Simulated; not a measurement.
## Al$_{2}$GaN$_{3}$ (P31m) at 2 levels of theory

One geometry, relaxed with PBE; plane waves with PAW potentials, scalar-relativistic. No spin polarisation. Gaps are the least over mesh and band path; pressure is positive in compression.

```xyz
12
Lattice="5.4685 0.0000 0.0000 -2.7343 4.7359 0.0000 0.0000 0.0000 5.1032" Properties=species:S:1:pos:R:3 pbc="T T T"
Al    3.6573    0.0000    5.0891
Al    0.9056    1.5685    5.0891
Al   -1.8287    3.1673    5.0891
Al    0.0000    0.0000    2.5446
Ga    2.7343    1.5786    2.5440
Ga    0.0000    3.1573    2.5440
N     3.6942    0.0000    1.8961
N     0.8872    1.5367    1.8961
N    -1.8471    3.1992    1.8961
N     0.0000    0.0000    4.4594
N     2.7343    1.5786    4.5266
N     0.0000    3.1573    4.5266
```

```csv
level,cutoff (eV),k mesh,gap (eV),pressure (GPa)
PBE,420,6×6×6,3.20,0.0
```

Task: What comes out on the same cell with r2SCAN?

Result:
```tsv
level	cutoff (eV)	k mesh	gap (eV)	pressure (GPa)
r2SCAN	500	6×6×6	3.74	-5.1
```

It was reached by relaxing an invented guess, and it needn't be the stable form of this composition.

Wall times with 12 atoms in the input, where recorded: PBE cell relaxation, 8.2 s; PBE single point, 21 s; r2SCAN single point, 28 s. They ran on 4 threads of Intel Xeon 6975P-C (Granite Rapids). Each time covers all that its run computed. The hosts were shared with other jobs. The program was a development build.
